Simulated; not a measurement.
Consider a crystal of In₂O in space group R3m (No. 160), with In on 3a and 3a; O on 3a. The guess for In₂O was made by a generator: ordered vacancies on the anion sites of zinc blende (occupants of the shared sites, in ratio, O: 1, vacant: 1).

All numbers below come from DFT PBE, scalar-relativistic, plane waves, PAW. Cutoff 420 eV, Γ-centred mesh, Gaussian smearing, no spin polarisation.

The zero of energy is the elements' standard structures at the same level (O₂ as a molecule); no fitted shifts are applied.

Q: Give the relaxed lattice parameters and positions.

A:

Space group R3m:H (No. 160). a = 3.383 Å, b = 3.383 Å, c = 19.286 Å, α = 90.00°, β = 90.00°, γ = 120.00°
| atom | site | symmetry | x | y | z |
| --- | --- | --- | --- | --- | --- |
| In | 3a | 3m | 0.0000 | 0.0000 | 0.0084 |
| In | 3a | 3m | 0.3333 | 0.6667 | 0.1656 |
| O | 3a | 3m | 0.3333 | 0.6667 | 0.2844 |

In on its first site is surrounded by 3 O at 2.24 Å, 6 In at 3.38 Å, 3 In at 3.61 Å and 3 In at 3.92 Å; around In on its second site lie 1 O at 2.29 Å, 6 In at 3.38 Å, 3 In at 3.61 Å and 3 In at 3.92 Å; O has 4 In at 2.24–2.29 Å. Another local minimum with the same sites may exist.

Q: And its energy and gap?

A: The formation energy is −0.71 eV/atom. The gap on the 18×18×18 mesh of the 3-atom cell is 0 eV (the bands overlap slightly). A negative formation energy is needed for stability but isn't enough: competing phases decide.

The last run used Gaussian smearing of 0.10 eV. The zero gap may come from the functional, which often closes small gaps, or the cell may be a true semimetal. Symmetry constrained the relaxation, so the result can be a saddle point.

Wall time of the runs with 3 atoms in the input, where recorded: PBE single point (3 runs), 6.3 to 34 s each; PBE cell relaxation (2 runs), 53 s to 27 min each. They ran on one thread of Arm Neoverse N1. Launch command: `dft run input.yaml --threads 1 --pin off --max-ram 2560MiB --backend cpu --events-out ev --progress --plain --runs-dir out`. The times give a sense of scale, and aren't a controlled comparison. The hosts were shared, and the program was a development build.
